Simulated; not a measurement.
Migration: Cu started in the widest void in zincblende BeSe, 65 atoms, charge +1

Method: DFT, PBEsol, PAW, plane waves.

Command:

```sh
dft run in.yaml --threads 8 --pin off --max-ram 118750MiB --runs-dir r --events-out ev --progress --plain --backend cuda --devices 0, --max-vram 170GiB
```

The input less its lattice and atoms:

```yaml
crystal:
  symmetry: { detect: false }
kpoints:
  mp_grid: { grid: [1, 1, 1], shift: [0.25, 0.25, 0.25] }
hamiltonian:
  xc: pbesol
total_charge: 1
scf:
  occupations: { method: fermi_dirac, width: 0.01 }
neb:
  images: 5
  f_tol: 0.06
  max_iterations: 90
  relax_end_points: true
```

First end, relaxed:

```xyz
65
Lattice="10.2576 0.0000 0.0000 0.0000 10.2576 0.0000 0.0000 0.0000 10.2576" Properties=species:S:1:pos:R:3 pbc="T T T"
Be   10.2468   10.2491   10.2472
Be   10.2454   10.2478    5.1222
Be   10.2452    5.1244   10.2459
Be   10.2414    5.1496    5.1475
Be    5.1218   10.2477   10.2458
Be    5.1469   10.2441    5.1474
Be    5.1468    5.1493   10.2423
Be    5.1896    5.1925    5.1902
Be    2.5358    2.5382   10.2353
Be    2.5059    2.5089    5.1788
Be    2.5634    7.7009   10.2455
Be    2.5409    7.7095    5.1492
Be    7.6988    2.5659   10.2448
Be    7.7069    2.5435    5.1490
Be    7.6952    7.6976   10.2506
Be    7.7028    7.7056    5.1243
Be    2.5353   10.2370    2.5360
Be    2.5632   10.2472    7.6993
Be    2.5060    5.1803    2.5073
Be    2.5403    5.1513    7.7077
Be    7.6988   10.2472    2.5637
Be    7.6952   10.2526    7.6956
Be    7.7070    5.1514    2.5410
Be    7.7028    5.1264    7.7032
Be   10.2348    2.5382    2.5362
Be   10.2447    2.5657    7.6992
Be   10.2447    7.7009    2.5638
Be   10.2502    7.6978    7.6957
Be    5.1785    2.5083    2.5060
Be    5.1485    2.5433    7.7073
Be    5.1485    7.7093    2.5415
Be    5.1237    7.7054    7.7035
Se    1.2739    1.2765    1.2743
Se    1.2587    1.2612    6.4350
Se    1.2589    6.4369    1.2593
Se    1.2785    6.4194    6.4173
Se    6.4348    1.2611    1.2589
Se    6.4169    1.2810    6.4173
Se    6.4169    6.4195    1.2789
Se    6.4427    6.4455    6.4432
Se    3.8423    3.8447    1.2473
Se    3.8525    3.8558    6.4471
Se    3.8471    8.9766    1.2798
Se    3.8485    8.9798    6.4150
Se    8.9742    3.8495    1.2797
Se    8.9773    3.8510    6.4151
Se    8.9754    8.9776    1.2824
Se    8.9778    8.9802    6.4138
Se    3.8422    1.2491    3.8424
Se    3.8471    1.2818    8.9746
Se    3.8525    6.4488    3.8534
Se    3.8486    6.4170    8.9777
Se    8.9742    1.2819    3.8475
Se    8.9754    1.2844    8.9756
Se    8.9772    6.4172    3.8489
Se    8.9777    6.4159    8.9781
Se    1.2468    3.8449    3.8430
Se    1.2792    3.8495    8.9748
Se    1.2793    8.9765    3.8475
Se    1.2821    8.9776    8.9757
Se    6.4466    3.8556    3.8529
Se    6.4145    3.8511    8.9777
Se    6.4145    8.9798    3.8488
Se    6.4135    8.9801    8.9781
Cu    3.8528    3.8521    3.8528
```

The last end differs by the jump below and was relaxed too.

Atom 65 (Cu) jumps. The converged band:

```
image  path length (Å)  energy (eV)  x of the mover (Å)  y (Å)  z (Å)
    0             0.00        0.000               3.853  3.852  3.853
    1             0.38        0.060               4.043  4.044  3.649
    2             0.75        0.182               4.245  4.247  3.438
    3             1.13        0.308               4.452  4.454  3.223
    4             1.50        0.360               4.660  4.662  3.008
    5             1.93        0.282               4.896  4.899  2.760
    6             2.37        0.206               5.098  5.100  2.535
```

Highest image (4):

```
Be Se Cu
1.0
    10.25764    0.00000    0.00000
     0.00000   10.25764    0.00000
     0.00000    0.00000   10.25764
Be Se Cu
32 32 1
Cartesian
  10.2344 10.2369 10.2486
  0.0031 0.0056 5.1326
  10.2546 5.1294 10.2454
  10.2527 5.1272 5.1225
  5.1269 10.2571 10.2454
  5.1247 10.2551 5.1225
  5.1329 5.1354 10.1948
  5.1704 5.1729 5.2194
  2.4412 2.4436 10.1728
  2.5740 2.5765 5.1162
  2.5686 7.7105 10.2392
  2.4554 7.7586 5.2311
  7.7081 2.5711 10.2392
  7.7562 2.4578 5.2312
  7.6850 7.6875 0.0044
  7.7107 7.7132 5.1244
  2.5655 10.2530 2.5635
  2.5504 0.0024 7.6818
  2.4729 5.1600 2.5225
  2.5672 5.1267 7.6936
  7.7030 10.2575 2.5612
  7.6943 10.2398 7.7095
  7.7538 5.1421 2.5569
  7.7044 5.1303 7.6950
  10.2506 2.5679 2.5635
  10.2576 2.5528 7.6819
  10.2550 7.7055 2.5612
  10.2374 7.6967 7.7095
  5.1575 2.4753 2.5224
  5.1242 2.5697 7.6936
  5.1396 7.7562 2.5569
  5.1278 7.7069 7.6950
  1.2491 1.2515 1.2958
  1.2942 1.2967 6.3991
  1.2702 6.4451 1.2546
  1.2534 6.3999 6.4425
  6.4426 1.2727 1.2546
  6.3974 1.2559 6.4425
  6.3903 6.3928 1.3062
  6.4474 6.4499 6.4345
  3.7809 3.7837 1.1116
  3.8583 3.8608 6.4097
  3.8475 8.9944 1.2728
  3.8454 8.9889 6.4196
  8.9919 3.8499 1.2728
  8.9864 3.8478 6.4196
  8.9655 8.9680 1.2849
  8.9849 8.9874 6.4175
  3.8549 1.2863 3.8398
  3.8443 1.2723 8.9601
  3.8139 6.5692 3.9126
  3.8459 6.4271 8.9612
  8.9870 1.2769 3.8506
  8.9813 1.2820 8.9706
  8.9951 6.4298 3.8517
  8.9675 6.4138 8.9889
  1.2839 3.8574 3.8398
  1.2698 3.8468 8.9601
  1.2745 8.9894 3.8506
  1.2796 8.9837 8.9705
  6.5669 3.8165 3.9129
  6.4246 3.8484 8.9612
  6.4273 8.9975 3.8516
  6.4113 8.9699 8.9889
  4.6601 4.6620 3.0076
```

What are the barriers forward and back?

0.360 eV forward and 0.155 eV back, at the single k point (¼, ¼, ¼) without its symmetry partners and without charge corrections. The two differ because the ends are different sites or relaxed into different distortions; from the lower end the barrier is the larger one. The one k point singles out an axis, so the ends can be distorted along it and jumps that symmetry makes equal can differ. The highest image climbed; that it is a first-order saddle isn't proved.

Time: 24 s of wall time on one NVIDIA GB200 with 8 processor threads, on a host shared with other runs; peak host memory 2.7 GiB.
